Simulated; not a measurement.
Theory: DFT PBE, scalar-relativistic, plane waves, PAW. The screen uses 420 eV, coarse Γ-centred meshes (up to 0.6 Å⁻¹ on the start cell), Gaussian smearing of 0.2 eV, tolerances of 0.08 eV/Å and 0.8 GPa and 16 steps at most, with the symmetry of each start kept. No spin polarisation. Energies are free energies per atom, good to about 0.1 eV/atom between metallic cells, end volumes are rough, and groups of ends are read at 0.1 Å.

Two unrelaxed guesses for Ge4BC3:

Cell 1.

```
Ge B C
1.0
     3.46500    0.00000    0.00000
    -1.73250    3.00078    0.00000
     0.00000    0.00000   11.31000
Ge B C
4 1 3
Direct
  0.00000 0.00000 0.50000
  0.66667 0.33333 0.75000
  0.00000 0.00000 0.00000
  0.33333 0.66667 0.25000
  0.00000 0.00000 0.18750
  0.00000 0.00000 0.68750
  0.66667 0.33333 0.93750
  0.33333 0.66667 0.43750
```

Cell 2.

```
Ge B C
1.0
     7.68257    0.00000    0.00000
     0.00000    1.65266    4.95603
     0.00000   -1.65266    4.95603
Ge B C
4 1 3
Direct
  0.50000 0.83044 0.83044
  0.21967 0.60822 0.60822
  0.00000 0.93327 0.93327
  0.78033 0.60822 0.60822
  0.00000 0.54314 0.54314
  0.23030 0.32309 0.32309
  0.50000 0.09401 0.09401
  0.76970 0.32309 0.32309
```

**Question.** Does the order of the two change on relaxation?

**Answer.** As given, cell 1 is lower by 1.61 eV/atom. Relaxed, cell 1 is lower by 0.82 eV/atom, so the order holds. Cell 1 goes from P3m1 at 14.7 Å³/atom to P3m1 at 12.7 Å³/atom and gains 0.14 eV/atom. Cell 2 goes from Amm2 at 15.7 Å³/atom to Amm2 at 12.0 Å³/atom and gains 0.93 eV/atom. The closest pair in cell 1 goes from Ge–B and Ge–C at 2.12 Å to Ge–C at 1.99 Å. The closest pair in cell 2 goes from Ge–B at 1.81 Å to Ge–C at 2.00 Å. At the end: the shortest distance is 1.99 Å (Ge–C) in cell 1 and 2.00 Å (Ge–C) in cell 2.

Run times: of two of the runs behind this (PBE cell relaxation; inputs of 8 atoms), the shorter took 51 s of wall time and the longer 2.1 min, on one thread of AMD EPYC 7R43 (Zen 3). Launch command: `dft run input.yaml --threads 1 --pin off --max-ram 2560MiB --backend cpu --events-out ev --progress --plain --runs-dir out`. The hosts were shared with other jobs. The program was a development build.
